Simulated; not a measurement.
Energy ranking of Ti3Br structures

All numbers below come from DFT PBE, scalar-relativistic, plane waves, PAW. Settings: cutoff 420 eV, Γ-centred meshes spaced at most about 0.3 Å⁻¹, and about 0.25 Å⁻¹ or finer for metals (2π included), Gaussian smearing. Cells run with spin keep no moment; the others have no spin polarisation.

The zero of energy is the elements' standard structures at the same level; no fitted shifts are applied. The references include crystalline Br.

All energies are static (0 K, no zero-point motion). Only the structures computed here compete, so a lower one can exist. In R3m, P4/mmm, Pm-3m, Im-3m an odd number of electrons in the primitive cell allows no gap without spin; a larger cell or a magnetic state could open one. A magnetic state wasn't ruled out in cells without spin, among them R3m. The reference form of Br is held partly by dispersion forces, which this level lacks.

Invented guesses were relaxed alike, and ends that match in structure were merged. ΔE counts from the first row. Coordination counts Ti atoms around Br (those within 1.25 times the shortest such distance or 1.15 times the sum of covalent radii; a plus sign parts nearer from farther groups). The ends were matched against large subsets of the Crystallography Open Database and the Materials Project, so a missing match doesn't prove that a structure is unreported.

| # | reached from | type and space group | atoms | Å³/atom | coordination | ΔE (meV/atom) | gap on mesh (eV) | in databases |
| --- | --- | --- | --- | --- | --- | --- | --- | --- |
| 1 | a relaxed cell, shaken at random and relaxed again | R3m (No. 160) | 4 | 17.1 | Br 6+3 | 0 | 0.00 | no match |
| 2 | MnFe3 type (P4/mmm) | P4/mmm (No. 123) | 4 | 18.8 | Br 8 | 12 | 0.00 | no match |
| 3 | Nb3Os type (Pm-3n) | Pm-3n (No. 223) | 8 | 16.9 | Br 12 | 208 | 0.00 | no match |
| 4 | MnNi3 type (Pm-3m) | Pm-3m (No. 221) | 4 | 17.0 | Br 12 | 331 | 0.00 | no match |
| 5 | CrFe3 type (Fm-3m) | BiF3 (D0_3), Fm-3m (No. 225) | 4 | 17.4 | Br 8+6 | 492 | 0.00 | no match |
| 6 | random cell | Im-3m (No. 229) | 4 | 19.2 | Br 6 | 582 | 0.00 | no match |

The lowest: Space group R3m (No. 160), trigonal, a = 8.546 Å, c = 3.239 Å. Ti is surrounded by 2 Br at 2.59–2.63 Å, 4 Ti at 2.79 Å, 1 Br at 2.95 Å, 6 Ti at 3.24–3.36 Å and 2 Ti at 3.54 Å; Br has 6 Ti at 2.59–2.63 Å, 3 Ti at 2.95 Å and 2 Br at 3.24 Å. Its energy over the elements is −0.02 eV/atom. The formation energy is too near zero to say whether this cell lies below the elements. An observed structure of this formula, if there is one, may be missing.

```cif
data_structure
_symmetry_space_group_name_H-M 'R3m:H'
_symmetry_Int_Tables_number 160
_cell_length_a 8.5461
_cell_length_b 8.5461
_cell_length_c 3.2395
_cell_angle_alpha 90.000
_cell_angle_beta 90.000
_cell_angle_gamma 120.000
_cell_volume 204.90
loop_
_atom_site_label
_atom_site_type_symbol
_atom_site_symmetry_multiplicity
_atom_site_Wyckoff_symbol
_atom_site_fract_x
_atom_site_fract_y
_atom_site_fract_z
_atom_site_occupancy
Ti1 Ti 9 b 0.86194 0.72387 0.50239 1
Br1 Br 3 a 0.00000 0.00000 0.99203 1
```

The second: Space group P4/mmm (No. 123), tetragonal, a = 3.087 Å, c = 7.893 Å. Ti on a site of symmetry 4mm is surrounded by 4 Ti at 2.85 Å, 4 Br at 3.04 Å and 4 Ti at 3.09 Å; Ti on a site of symmetry 4/mmm is surrounded by 8 Ti at 2.85 Å and 4 Ti at 3.09 Å; Br is surrounded by 8 Ti at 3.04 Å and 4 Br at 3.09 Å. Counting Ti atoms around Br, the first has Br 6+3 and the second has Br 8. Shaken at random and relaxed again, row 5 falls into row 1, 0.49 eV/atom lower, so it is a saddle point or a shallow minimum. Cells without such a test can be saddle points. Some structure types and database cells were kept out of the candidates from the start, so a known form may be missing.
